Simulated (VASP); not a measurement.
# SiC in VASP: notebook

The runs below take SiC through single point, with PBE+D3(BJ).

All numbers are computed with VASP 6.6.1; they aren't measurements. Logs are shortened: lines on timing, memory, paths and dates and some standing lists are left out, and cuts for length are marked.

## (1) Starting point

The cell holds a slab with vacuum, 2 atoms: a = 3.091 Å, b = 3.091 Å, c = 28.000 Å, α = 90.00°, β = 90.00°, γ = 120.00°.

The cell was built by a generator and needn't be a form met in nature.

## (2) Single point, PBE+D3(BJ)

INCAR reads:

```
ALGO = Normal ; DIPOL = 0.5 0.5 0.500
EDIFF = 1E-6 ; ENCUT = 520
GGA = PE ; IDIPOL = 3
ISIF = 2 ; ISMEAR = 0
IVDW = 12 ; LASPH = True
LCHARG = False ; LDIPOL = True
LREAL = False ; LWAVE = False
NBANDS = 11 ; NELM = 100
PREC = Accurate ; SIGMA = 0.02
```

KPOINTS reads:

```
k-points
0
Gamma
  9 9 1
```

POSCAR reads:

```
SiC
1.0
    3.0912139046      0.0000000000      0.0000000000
   -1.5456069523      2.6770697699      0.0000000000
    0.0000000000      0.0000000000     28.0000000000
C Si
1 1
Direct
    0.3333333333      0.6666666667      0.5000000000
    0.6666666667      0.3333333333      0.5000000000
```

Potentials or basis: VASP PAW PBE potentials, release 64 (C, Si).

The run is started by

```
$ cat potpaw_PBE.64/C/POTCAR potpaw_PBE.64/Si/POTCAR > POTCAR
$ mpirun -np 1 vasp_std > vasp.out
```

OUTCAR:

```text
EDIFF = 1E-6
   ENCUT = 520
   GGA = PE
   ISIF = 2
   ISMEAR = 0
   IVDW = 12
   LASPH = True
   LREAL = False
   NELM = 100
   PREC = Accurate
 IVDW          = 12

 ion  position               nearest neighbor table
   1  0.333  0.667  0.500-   2 1.78   2 1.78   2 1.78
   2  0.667  0.333  0.500-   1 1.78   1 1.78   1 1.78

  LATTYP: Found a hexagonal cell.
 ALAT       =     3.0912139046
 C/A-ratio  =     9.0579302708

  Lattice vectors:

 A1 = (   3.0912139046,   0.0000000000,   0.0000000000)
 A2 = (  -1.5456069523,   2.6770697699,   0.0000000000)
 A3 = (   0.0000000000,   0.0000000000,  28.0000000000)

Analysis of symmetry for initial positions (statically):
=====================================================================
 Subroutine PRICEL returns:
 Original cell was already a primitive cell.

 Routine SETGRP: Setting up the symmetry group for a
 hexagonal supercell.

 Subroutine GETGRP returns: Found 12 space group operations
 (whereof 12 operations were pure point group operations)
 out of a pool of 24 trial point group operations.

The static configuration has the point symmetry D_3h.

Analysis of symmetry for dynamics (positions and initial velocities):
=====================================================================
 Subroutine PRICEL returns:
 Original cell was already a primitive cell.

 Routine SETGRP: Setting up the symmetry group for a
 hexagonal supercell.

 Subroutine GETGRP returns: Found 12 space group operations
 (whereof 12 operations were pure point group operations)
 out of a pool of 24 trial point group operations.

The dynamic configuration has the point symmetry D_3h.

 Subroutine INISYM returns: Found 12 space group operations
 (whereof 12 operations are pure point group operations),
 and found     1 'primitive' translations

----------------------------------------------------------------------------------------

                                     Primitive cell

  volume of cell :     231.7111

  direct lattice vectors                    reciprocal lattice vectors
     3.091213905  0.000000000  0.000000000     0.323497510  0.186771374  0.000000000
    -1.545606952  2.677069770  0.000000000     0.000000000  0.373542749  0.000000000
     0.000000000  0.000000000 28.000000000     0.000000000  0.000000000  0.035714286

  length of vectors
     3.091213905  3.091213905 28.000000000     0.373542749  0.373542749  0.035714286

  position of ions in fractional coordinates (direct lattice)
     0.333333333  0.666666667  0.500000000
     0.666666667  0.333333333  0.500000000

  ion indices of the primitive-cell ions
   primitive index   ion index
                 1           1
                 2           2

----------------------------------------------------------------------------------------

 KPOINTS: k-points

Automatic generation of k-mesh.
 Grid dimensions read from file:
 generate k-points for:    9    9    1

 Generating k-lattice:

  Cartesian coordinates                     Fractional coordinates (reciprocal lattice)
     0.035944168  0.020752375  0.000000000     0.111111111  0.000000000  0.000000000
     0.000000000  0.041504750  0.000000000     0.000000000  0.111111111  0.000000000
     0.000000000  0.000000000  0.035714286     0.000000000  0.000000000  1.000000000

  Length of vectors
     0.041504750  0.041504750  0.035714286

  Shift w.r.t. Gamma in fractional coordinates (k-lattice)
     0.000000000  0.000000000  0.000000000

 Subroutine IBZKPT returns following result:
 ===========================================

 Found     12 irreducible k-points:

 Following reciprocal coordinates:
            Coordinates               Weight
  0.000000  0.000000  0.000000      1.000000
  0.111111  0.000000  0.000000      6.000000
  0.222222 -0.000000  0.000000      6.000000
  0.333333 -0.000000  0.000000      6.000000
  0.444444 -0.000000  0.000000      6.000000
  0.111111  0.111111  0.000000      6.000000
  0.222222  0.111111  0.000000     12.000000
  0.333333  0.111111  0.000000     12.000000
  0.444444  0.111111  0.000000      6.000000
  0.222222  0.222222  0.000000      6.000000
  0.333333  0.222222  0.000000     12.000000
  0.333333  0.333333  0.000000      2.000000
   k-points           NKPTS =     12   k-points in BZ     NKDIM =     12   number of bands    NBANDS=     11
   number of dos      NEDOS =    301   number of ions     NIONS =      2
   total plane-waves  NPLWV = 120960
   dimension x,y,z NGX =    24 NGY =   24 NGZ =  210
   dimension x,y,z NGXF=    48 NGYF=   48 NGZF=  420
   ions per type =               1   1
   NGX,Y,Z   is equivalent  to a cutoff of  12.91, 12.91, 12.47 a.u.
   NGXF,Y,Z  is equivalent  to a cutoff of  25.81, 25.81, 24.94 a.u.
 SYSTEM =  unknown system
   PREC   = accura    normal or accurate (medium, high low for compatibility)
   ISTART =      0    job   : 0-new  1-cont  2-samecut
   ICHARG =      2    charge: 1-file 2-atom 10-const
   ISPIN  =      1    spin polarized calculation?
   LNONCOLLINEAR =      F non collinear calculations
   LSORBIT =      F    spin-orbit coupling
   LASPH  =      T    aspherical Exc in radial PAW
   ENCUT  =  520.0 eV  38.22 Ry    6.18 a.u.   5.75  5.75 52.06*2*pi/ulx,y,z
   NELM   =    100;   NELMIN=  2; NELMDL= -5     # of ELM steps
   EDIFF  = 0.1E-05   stopping-criterion for ELM
   LREAL  =      F    real-space projection
   EDIFFG = 0.1E-04   stopping-criterion for IOM
   NSW    =      0    number of steps for IOM
   IBRION =     -1    ionic relax: 0-MD 1-quasi-New 2-CG
   NFREE  =      0    steps in history (QN), initial steepest desc. (CG)
   ISIF   =      2    stress and relaxation
   ISYM   =      2    0-nonsym 1-usesym 2-fastsym
   POTIM  = 0.5000    time-step for ionic-motion
   TEBEG  =    0.0;   TEEND  =   0.0 temperature during run
   PSTRESS=    0.0 pullay stress
   NELECT =       8.0000    total number of electrons
   NUPDOWN=      -1.0000    fix difference up-down
   EMIN   =  10.00;   EMAX   =-10.00  energy-range for DOS
   EFERMI =   0.00;   METHOD = LEGACY
   ISMEAR =     0;   SIGMA  =   0.02  broadening in eV -4-tet -1-fermi 0-gaus
   EFERMI_NEDOS =   21; number of points for ismear=-14 and -15
   IALGO  =     38    algorithm
   IMIX   =      4    mixing-type and parameters
     AMIX     =   0.40;   BMIX     =  1.00
     AMIX_MAG =   1.60;   BMIX_MAG =  1.00
  volume/ion in A,a.u.               =     115.86       781.83
  Fermi-wavevector in a.u.,A,eV,Ry     =   0.533076  1.007368  3.866370  0.284170
  Thomas-Fermi vector in A             =   1.556856
   LORBIT       =      0    0 simple, 1 ext, 2 COOP (PROOUT), +10 PAW based schemes
   GGA     = PE    functional components
   LHFCALC =     F    Hartree Fock is set to
   AEXX    =    0.0000 exact exchange contribution
   IVDW    =    12    specifies the selected vdW correction
   LEPSILON=     F    determine dielectric tensor
   LRPA    =     F    only Hartree local field effects (RPA)
 non-spin polarized calculation
 Gauss-broadening in eV      SIGMA  =   0.02
  energy-cutoff  :      520.00
  volume of cell :      231.71
 maximum number of plane-waves:      6262
 NGX is ok and might be reduce to    24
   NGX = 11   NGY = 11   NGZ =105

 dipolmoment           0.000000      0.000000      0.000000 electrons x Angstroem

 number of electron       8.0000001 magnetization

 dipolmoment           0.000000      0.000000     -0.000000 electrons x Angstroem

 Free energy of the ion-electron system (eV)
  ---------------------------------------------------
  ext. energy  EPLUGINS =         0.00000000
  ---------------------------------------------------
  free energy    TOTEN  =       -14.05338116 eV

  energy without entropy =      -14.05338116  energy(sigma->0) =      -14.05338116

 E-fermi :  -3.6964     XC(G=0):  -1.5766

 val. band max:       -3.8469253315   @ k =   0.3333   0.3333   0.0000
 cond. band min:      -1.2809866338   @ k =   0.3333   0.3333   0.0000
 fundamental gap:      2.5659386976
 Fermi energy:        -3.6963804350

 k-point     1 :       0.0000    0.0000    0.0000
  band No.  band energies     occupation
      1     -17.5486      2.00000
      2      -7.6242      2.00000
      3      -5.1729      2.00000
      4      -5.1729      2.00000
      5      -0.7755      0.00000
      6       0.8548      0.00000
      7       1.1710      0.00000
      8       1.5706      0.00000
      9       1.5736      0.00000
     10       2.3646      0.00000
     11       2.5717      0.00000

 k-point     2 :       0.1111    0.0000    0.0000
  band No.  band energies     occupation
      1     -17.3454      2.00000
      2      -7.4112      2.00000
      3      -6.0203      2.00000
      4      -5.4048      2.00000
      5      -0.4586      0.00000
      6       1.0873      0.00000
      7       1.4324      0.00000
      8       1.8210      0.00000
      9       1.8396      0.00000
     10       2.5946      0.00000
     11       2.7869      0.00000

 k-point     3 :       0.2222   -0.0000    0.0000
  band No.  band energies     occupation
      1     -16.7489      2.00000
      2      -7.8474      2.00000
      3      -6.7857      2.00000
      4      -5.9102      2.00000
      5       0.1786      0.00000
      6       1.6232      0.00000
      7       1.8955      0.00000
      8       2.2519      0.00000
      9       2.4657      0.00000
     10       2.8289      0.00000
     11       3.0008      0.00000

 k-point     4 :       0.3333   -0.0000    0.0000
  band No.  band energies     occupation
      1     -15.8169      2.00000
      2      -9.8414      2.00000
      3      -6.3878      2.00000
      4      -5.8100      2.00000
      5       0.3287      0.00000
      6       0.5702      0.00000
      7       2.2468      0.00000
      8       3.3091      0.00000
      9       3.5252      0.00000
     10       3.9482      0.00000
     11       4.0626      0.00000

 k-point     5 :       0.4444   -0.0000    0.0000
  band No.  band energies     occupation
      1     -14.8045      2.00000
      2     -11.4390      2.00000
      3      -6.6611      2.00000
      4      -4.7646      2.00000
      5      -1.0082      0.00000
      6       0.0626      0.00000
      7       3.6601      0.00000
      8       4.9367      0.00000
      9       5.3112      0.00000
     10       5.5902      0.00000
     11       5.6822      0.00000

 k-point     6 :       0.1111    0.1111    0.0000
  band No.  band energies     occupation
      1     -16.9452      2.00000
      2      -7.1969      2.00000
      3      -6.9915      2.00000
      4      -5.9560      2.00000
      5       0.0671      0.00000
      6       1.5005      0.00000
      7       1.9467      0.00000
      8       2.2878      0.00000
      9       2.3055      0.00000
     10       2.8013      0.00000
     11       3.0444      0.00000

 k-point     7 :       0.2222    0.1111    0.0000
  band No.  band energies     occupation
      1     -16.1761      2.00000
      2      -8.9071      2.00000
      3      -6.7247      2.00000
      4      -6.1844      2.00000
      5       0.8327      0.00000
      6       1.2902      0.00000
      7       2.3288      0.00000
      8       2.8881      0.00000
      9       3.0102      0.00000
     10       3.4660      0.00000
     11       3.5302      0.00000

 k-point     8 :       0.3333    0.1111    0.0000
  band No.  band energies     occupation
      1     -15.1565      2.00000
      2     -10.6611      2.00000
      3      -7.2525      2.00000
      4      -5.1180      2.00000
      5      -0.3023      0.00000
      6       1.0107      0.00000
      7       3.1036      0.00000
      8       4.1998      0.00000
      9       4.5534      0.00000
     10       4.9120      0.00000
     11       5.0233      0.00000

 k-point     9 :       0.4444    0.1111    0.0000
  band No.  band energies     occupation
      1     -14.4811      2.00000
      2     -11.6069      2.00000
      3      -7.4342      2.00000
      4      -4.4224      2.00000
      5      -1.2512      0.00000
      6       0.9233      0.00000
      7       4.2914      0.00000
      8       5.0563      0.00000
      9       5.5032      0.00000
     10       6.3573      0.00000
     11       6.6019      0.00000

 k-point    10 :       0.2222    0.2222    0.0000
  band No.  band energies     occupation
      1     -15.2968      2.00000
      2     -10.0182      2.00000
      3      -7.9768      2.00000
      4      -5.2586      2.00000
      5       0.1605      0.00000
      6       1.9459      0.00000
      7       3.2629      0.00000
      8       3.9007      0.00000
      9       4.2796      0.00000
     10       4.6021      0.00000
     11       4.6340      0.00000

 k-point    11 :       0.3333    0.2222    0.0000
  band No.  band energies     occupation
      1     -14.3870      2.00000
      2     -11.0840      2.00000
      3      -8.7058      2.00000
      4      -4.2928      2.00000
      5      -0.9824      0.00000
      6       2.5745      0.00000
      7       3.7650      0.00000
      8       4.2666      0.00000
      9       5.9472      0.00000
     10       5.9488      0.00000
     11       6.1919      0.00000

 k-point    12 :       0.3333    0.3333    0.0000
  band No.  band energies     occupation
      1     -13.9960      2.00000
      2     -11.1046      2.00000
      3      -9.5090      2.00000
      4      -3.8469      2.00000
      5      -1.2810      0.00000
      6       3.0690      0.00000
      7       3.4080      0.00000
      8       4.9787      0.00000
      9       6.6988      0.00000
     10       7.5999      0.00000
     11       7.7234      0.00000

------------------------ aborting loop because EDIFF is reached ----------------------------------------

 vacuum level on the upper side and lower side of the slab       (xc-potential included)        -0.008        -0.008

 Edisp (eV)   -0.24407

 E8    (eV) :    -0.0968

  FORCE on cell =-STRESS in cart. coord.  units (eV):
  Direction    XX          YY          ZZ          XY          YZ          ZX
  --------------------------------------------------------------------------------------
  -------------------------------------------------------------------------------------
  Total      -0.01636    -0.01636    -0.00635     0.00000     0.00000    -0.00000
  in kB      -0.11309    -0.11309    -0.04392     0.00000     0.00000    -0.00000
  external pressure =       -0.09 kB  Pullay stress =        0.00 kB

 VOLUME and BASIS-vectors are now :
 -----------------------------------------------------------------------------
  energy-cutoff  :      520.00
  volume of cell :      231.71
      direct lattice vectors                 reciprocal lattice vectors
     3.091213905  0.000000000  0.000000000     0.323497510  0.186771374  0.000000000
    -1.545606952  2.677069770  0.000000000     0.000000000  0.373542749  0.000000000
     0.000000000  0.000000000 28.000000000     0.000000000  0.000000000  0.035714286

 POSITION                                       TOTAL-FORCE (eV/Angst)
 -----------------------------------------------------------------------------------
     -0.00000      1.78471     14.00000         0.000000      0.000000      0.000000
      1.54561      0.89236     14.00000        -0.000000     -0.000000      0.000000
 -----------------------------------------------------------------------------------
    total drift:                               -0.000000      0.000000     -0.000000

  FREE ENERGIE OF THE ION-ELECTRON SYSTEM (eV)
  ---------------------------------------------------
  free  energy   TOTEN  =       -14.2974502511 eV

  energy  without entropy=      -14.2974502511  energy(sigma->0) =      -14.29745025

 vacuum level on the upper side and lower side of the slab         1.169         1.169
```

It took 40 s on 1 thread of AMD EPYC 9R45 (Zen 5), shared host; peak memory 0.31 GiB.

Results:

| Item | Value |
| --- | --- |
| Free energy | -14.2975 eV |
| Band gap on the k mesh | 2.57 eV, direct |
| Dispersion energy per atom | -0.122 eV |

Levels at points of the mesh, in eV from the valence-band top:
```tsv
k point	band 1	band 2	band 3	band 4	band 5	band 6	band 7	band 8
(0.00, 0.00, 0.00)	-13.70	-3.78	-1.33	-1.33	3.07	4.70	5.02	5.42
```

PBE gaps usually lie below the measured ones, often by a third to a half.

## (3) Single point, PBE+D3(BJ)

INCAR reads:

```
PREC     = Accurate       # precision mode
ENCUT    = 520            # plane-wave cutoff, eV
EDIFF    = 1E-6           # SCF threshold, eV
ISMEAR   = 0              # smearing method
SIGMA    = 0.02           # smearing width, eV
LREAL    = F              # projectors in reciprocal space
LASPH    = T              # aspherical terms in the spheres
NELM     = 100            # most SCF steps
ALGO     = Normal         # electronic algorithm
ISIF     = 2              # what is computed and relaxed
LWAVE    = F              # write WAVECAR
LCHARG   = T              # write CHGCAR
LDIPOL   = T            
IDIPOL   = 3            
DIPOL    = 0.5 0.5 0.500
GGA      = PE             # functional
IVDW     = 12             # dispersion correction
LELF     = T              # ELF
LVHAR    = T            
LVACPOTAV= T            
NBANDS   = 11             # bands
```

KPOINTS reads:

```
regular mesh
0
Gamma
  9 9 1
```

POSCAR reads:

```
SiC
1.0
    3.0912139046      0.0000000000      0.0000000000
   -1.5456069523      2.6770697699      0.0000000000
    0.0000000000      0.0000000000     28.0000000000
C Si
1 1
Direct
    0.3333333333      0.6666666667      0.5000017854
    0.6666666667      0.3333333333      0.4999982146
```

Potentials or basis: VASP PAW PBE potentials, release 64 (C, Si).

The run is started by

```
$ cat potpaw_PBE.64/C/POTCAR potpaw_PBE.64/Si/POTCAR > POTCAR
$ mpirun -np 1 vasp_std > vasp.out
```

Wall time 36 s (1 thread of AMD EPYC 9R45 (Zen 5), shared host); peak memory 0.31 GiB.

The run converged. Its results:

```yaml
Free_energy: -14.2975 eV
Band_gap_on_the_k_mesh: 2.57 eV, direct
Dispersion_energy_per_atom: -0.122 eV
Ionisation_potential_of_the_upper_face: 5.03 eV
```

Levels at points of the mesh, in eV from the valence-band top:
```csv
k point,band 1,band 2,band 3,band 4,band 5,band 6,band 7,band 8
"(0.00, 0.00, 0.00)",-13.70,-3.78,-1.33,-1.33,3.07,4.70,5.02,5.42
```

A hybrid or GW would open this gap; PBE tends to underestimate it.
